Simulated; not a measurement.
Theory: DFT PBE, scalar-relativistic, plane waves, PAW. All cells share a 420 eV cutoff and Γ-centred k meshes spaced at most about 0.3 Å⁻¹ (about 0.25 or finer for metals, 2π included). No spin polarisation.

Each guess is relaxed in cell and atoms at zero pressure, on a coarse mesh first where it starts far from rest and then on a converged one. The steps can't lower the symmetry of the start, but it can rise. Energies are static (0 K, no zero-point motion).

Two unrelaxed guesses for Be₃Pd₂S:

A.

```
Be Pd S
1.0
     5.32091    0.00000    0.00000
    -2.66046    4.60805    0.00000
     0.00000    0.00000    2.87985
Be Pd S
3 2 1
Direct
  0.50000 0.00000 0.50000
  0.50000 0.50000 0.50000
  0.00000 0.50000 0.50000
  0.33333 0.66667 0.00000
  0.66667 0.33333 0.00000
  0.00000 0.00000 0.00000
```

B.

```
Be Pd S
1.0
     2.42591    1.40060    3.83914
    -2.42591    1.40060    3.83914
     0.00000   -2.80120    3.83914
Be Pd S
3 2 1
Direct
  0.00000 0.50000 0.00000
  0.50000 0.00000 0.00000
  0.00000 0.00000 0.50000
  0.62377 0.62377 0.62377
  0.37623 0.37623 0.37623
  0.00000 0.00000 0.00000
```

Question: Which guess leads to the lower structure, and by how much?

Answer: B ends lower, by 59 meV/atom. A: P6/mmm at 11.8 Å³/atom → P6/mmm at 13.0 Å³/atom; B: R-3m at 13.0 Å³/atom → R-3m at 11.5 Å³/atom. Counting Be or Pd atoms around S (for each partner element, those within 1.25 times its shortest distance or 1.15 times the sum of covalent radii, where it is the nearest in units of that sum or under 1.3), the end of A has S 6 and the end of B has S 12. End of A. Conventional cell: a = 4.883 Å, c = 3.770 Å. Be has 4 Pd at 2.35 Å, 4 Be at 2.44 Å and 4 S at 3.08 Å; Pd is surrounded by 6 Be at 2.35 Å, 3 S at 2.82 Å and 3 Pd at 2.82 Å; around S lie 6 Pd at 2.82 Å and 12 Be at 3.08 Å. End of B. Conventional cell: a = 4.746 Å, c = 10.630 Å. Be has 2 S at 2.24 Å, 4 Be at 2.37 Å, 2 Pd at 2.57 Å and 4 Pd at 2.74 Å; Pd is surrounded by 3 Be at 2.57 Å, 6 Be at 2.74 Å, 4 Pd at 2.75–2.85 Å and 3 S at 2.77 Å; S is surrounded by 6 Be at 2.24 Å and 6 Pd at 2.77 Å.

Ends held by symmetry can be saddle points.
